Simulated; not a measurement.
**K3ScV2O8 — O-17 NMR of the central transition**

Cell: a refined structure from the COD, its atoms then relaxed with PBE in this cell.

```cif
data_K3ScV2O8
_symmetry_space_group_name_H-M 'P-3m1'
_symmetry_Int_Tables_number 164
_cell_length_a 5.7638
_cell_length_b 5.7638
_cell_length_c 7.4746
_cell_angle_alpha 90.000
_cell_angle_beta 90.000
_cell_angle_gamma 120.000
loop_
_atom_site_label
_atom_site_type_symbol
_atom_site_symmetry_multiplicity
_atom_site_Wyckoff_symbol
_atom_site_fract_x
_atom_site_fract_y
_atom_site_fract_z
K1 K 2 d 0.6667 0.3333 0.3146
K3 K 1 a 0.0000 0.0000 0.0000
Sc Sc 1 b 0.0000 0.0000 0.5000
V V 2 d 0.6667 0.3333 0.7500
O7 O 2 d 0.6667 0.3333 0.9715
O9 O 6 i 0.3396 0.1698 0.6683
```

One atom of each set is listed.

Computed with an electronic-structure code: DFT, r2SCAN, plane waves and PAW, scalar-relativistic, 500 eV cutoff, Γ-centred 5×5×4 k-points, Fermi–Dirac smearing 0.02 eV.

O-17 has I = 5/2 and Q = -25.58 mb (Pyykkö 2018); at 7.05 T its Larmor frequency is ν₀ = 40.7 MHz. Only the quadrupole interaction is simulated: positions count from each site's isotropic chemical shift, and J coupling is left out, as are shift anisotropy and dipolar coupling, which fast spinning averages.

The O sites: O7 (2 atoms; 1 V at 1.66 Å; also 4 K at 2.56–3.33 Å); O9 (6 atoms; 1 V at 1.74 Å, 1 Sc at 2.11 Å, angle 164°; also 4 K at 2.88–3.11 Å).

Fitted components of the simulated spectrum:

```json
{"component": "A", "|C_Q| (MHz)": "0.316", "η": "0.00"}
{"component": "B", "|C_Q| (MHz)": "1.49", "η": "0.84"}
```

Task: Which site most likely gives which component?

Result: By the calculation, A is O7, B is O9. An axis of threefold or higher order runs through O7, so V_zz lies along it and η is zero. Like point charges on the first shell alone (each adding as 1/d³) would give the same order.

The largest force is 0.5 eV/Å, so the atoms aren't at the calculated equilibrium and relaxing them would move these values.

Timing: the run behind this (14 atoms in its input) took 50 s (wall time) on one thread of Intel Xeon Platinum 8259CL (Skylake/Cascade Lake). Command: `dft run input.yaml --threads 1 --pin off --max-ram 2560MiB --backend cpu --events-out ev --progress --plain --runs-dir out`. The host was shared with other jobs. The program was a development build.
